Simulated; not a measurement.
The calculation used DFT PBE, scalar-relativistic, plane waves, PAW. Settings: cutoff 420 eV, Γ-centred meshes spaced at most about 0.3 Å⁻¹, and about 0.25 Å⁻¹ or finer for metals (2π included), Gaussian smearing. No spin polarisation in the final relaxations.

Temperature and zero-point effects are left out. All come from trial cells, and lower structures may exist.

Question: Order these relaxed structures of TaAl2N3 by energy, lowest first, with the energy over the lowest of them.
A.

```xyz
12
Lattice="2.8845 0.0000 0.0000 -1.4422 2.4980 0.0000 0.0000 0.0000 15.6637" Properties=species:S:1:pos:R:3 pbc="T T T"
Ta    0.0000    0.0000    0.0000
Ta    0.0000    0.0000    7.8318
Al    0.0000    0.0000   10.5242
Al    0.0000    0.0000    5.1395
Al    0.0000    0.0000   12.9713
Al    0.0000    0.0000    2.6923
N     0.0000    1.6653   11.7478
N     0.0000    1.6653    1.5236
N     0.0000    1.6653    6.3082
N     1.4422    0.8327   14.1401
N     1.4422    0.8327    3.9159
N     1.4422    0.8327    9.3554
```

B.

```xyz
6
Lattice="1.4574 0.8415 7.5664 -1.4574 0.8415 7.5664 0.0000 -1.6829 7.5664" Properties=species:S:1:pos:R:3 pbc="T T T"
Ta    0.0000    0.0000   11.9945
Al    0.0000    0.0000   22.1273
Al    0.0000    0.0000    9.3335
N     0.0000    0.0000   15.7678
N     0.0000    0.0000    5.8888
N     0.0000    0.0000    2.9831
```

C.

```xyz
6
Lattice="2.8979 0.0000 0.0000 -1.4490 2.5097 0.0000 0.0000 0.0000 7.6161" Properties=species:S:1:pos:R:3 pbc="T T T"
Ta    0.0000    0.0000    3.8081
Al    1.4490    0.8366    1.1770
Al    0.0000    1.6731    6.4391
N     1.4490    0.8366    5.3054
N     0.0000    0.0000    0.0000
N     0.0000    1.6731    2.3107
```

D.

```xyz
6
Lattice="-1.4886 1.4886 6.4592 1.4886 -1.4886 6.4592 1.4886 1.4886 -6.4592" Properties=species:S:1:pos:R:3 pbc="T T T"
Ta    0.0000    0.0000    0.0000
Al    0.0000    0.0000    8.6729
Al    0.0000    0.0000    4.2456
N     0.0000    0.0000    2.2480
N     0.0000    0.0000   10.6704
N     0.0000    0.0000    6.4592
```

Answer: B (0 meV/atom), C (91 meV/atom), A (193 meV/atom), D (287 meV/atom). Forms: B R3m; C Ta and Al ordered on rock salt sites, P-3m1; A P6_3/mmc; D Ta and Al ordered on rock salt sites, I4/mmm. Counting N atoms around Al and Ta (those within 1.25 times the shortest such distance or 1.15 times the sum of covalent radii): B has Ta 6, Al 6; C has Ta 6, Al 6; A has Ta 6, Al 6; D has Ta 6, Al 6.

Spin–orbit coupling, which can matter for Ta, is left out. Cells relaxed within their symmetry can be saddle points. Some candidate types were left out of the draw beforehand, so a known form may be missing.

Run times: 4 of the runs behind this (PBE cell relaxation; inputs of 6 to 12 atoms) took 46 s to 2.5 min of wall time each, on one thread of Arm Neoverse V1. Launch command: `dft run input.yaml --threads 1 --pin off --max-ram 2560MiB --backend cpu --events-out ev --progress --plain --runs-dir out`. The hosts were shared with other jobs. The program was a development build.
